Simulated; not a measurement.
Method: DFT PBE, scalar-relativistic, plane waves, PAW. Settings: cutoff 420 eV, Γ-centred meshes spaced at most about 0.3 Å⁻¹ (2π included), Gaussian smearing. No spin polarisation.

Temperature and zero-point effects are left out.

Compare these two cells of BeZn₃Se₄, each relaxed at this level.

A.

```cif
data_structure
_symmetry_space_group_name_H-M 'I-42m'
_symmetry_Int_Tables_number 121
_cell_length_a 5.5952
_cell_length_b 5.5952
_cell_length_c 11.1549
_cell_angle_alpha 90.000
_cell_angle_beta 90.000
_cell_angle_gamma 90.000
_cell_volume 349.22
loop_
_atom_site_label
_atom_site_type_symbol
_atom_site_symmetry_multiplicity
_atom_site_Wyckoff_symbol
_atom_site_fract_x
_atom_site_fract_y
_atom_site_fract_z
_atom_site_occupancy
Be1 Be 2 a 0.00000 0.00000 0.00000 1
Zn1 Zn 4 d 0.50000 0.00000 0.25000 1
Zn2 Zn 2 b 0.50000 0.50000 0.00000 1
Se1 Se 8 i 0.76713 0.23287 0.11796 1
```

B.

```cif
data_structure
_symmetry_space_group_name_H-M 'Pmm2'
_symmetry_Int_Tables_number 25
_cell_length_a 3.9448
_cell_length_b 7.9055
_cell_length_c 5.6090
_cell_angle_alpha 90.000
_cell_angle_beta 90.000
_cell_angle_gamma 90.000
_cell_volume 174.92
loop_
_atom_site_label
_atom_site_type_symbol
_atom_site_symmetry_multiplicity
_atom_site_Wyckoff_symbol
_atom_site_fract_x
_atom_site_fract_y
_atom_site_fract_z
_atom_site_occupancy
Be1 Be 1 c 0.50000 0.00000 0.50479 1
Zn1 Zn 2 g 0.00000 0.76240 0.00038 1
Zn2 Zn 1 d 0.50000 0.50000 0.49829 1
Se1 Se 2 h 0.50000 0.76672 0.73584 1
Se2 Se 1 a 0.00000 0.00000 0.28721 1
Se3 Se 1 b 0.00000 0.50000 0.23726 1
```

Question: Which form is favoured at zero pressure, and by what margin per atom?

Answer: A is lower, by 7 meV/atom. A has Be and Zn ordered on zinc blende sites, space group I-42m (No. 121), 21.8 Å³/atom and a gap of 1.74 eV on its mesh; B has Be and Zn ordered on zinc blende sites, space group Pmm2 (No. 25), 21.9 Å³/atom and a gap of 1.65 eV. In A, around Be lie 4 Se at 2.26 Å; Zn on a site of symmetry -4 is surrounded by 4 Se at 2.47 Å; Se has 1 Be at 2.26 Å and 3 Zn at 2.47–2.49 Å; 1 more site not described. In B, around Be lie 4 Se at 2.25–2.32 Å; around Zn on a site of symmetry m lie 4 Se at 2.46–2.47 Å; Se on a site of symmetry m has 1 Be at 2.25 Å and 3 Zn at 2.47–2.49 Å; 3 more sites not described. Both come from invented guesses.

Kohn–Sham gaps at this level usually fall short of measured ones. Cells relaxed within their symmetry can be saddle points.
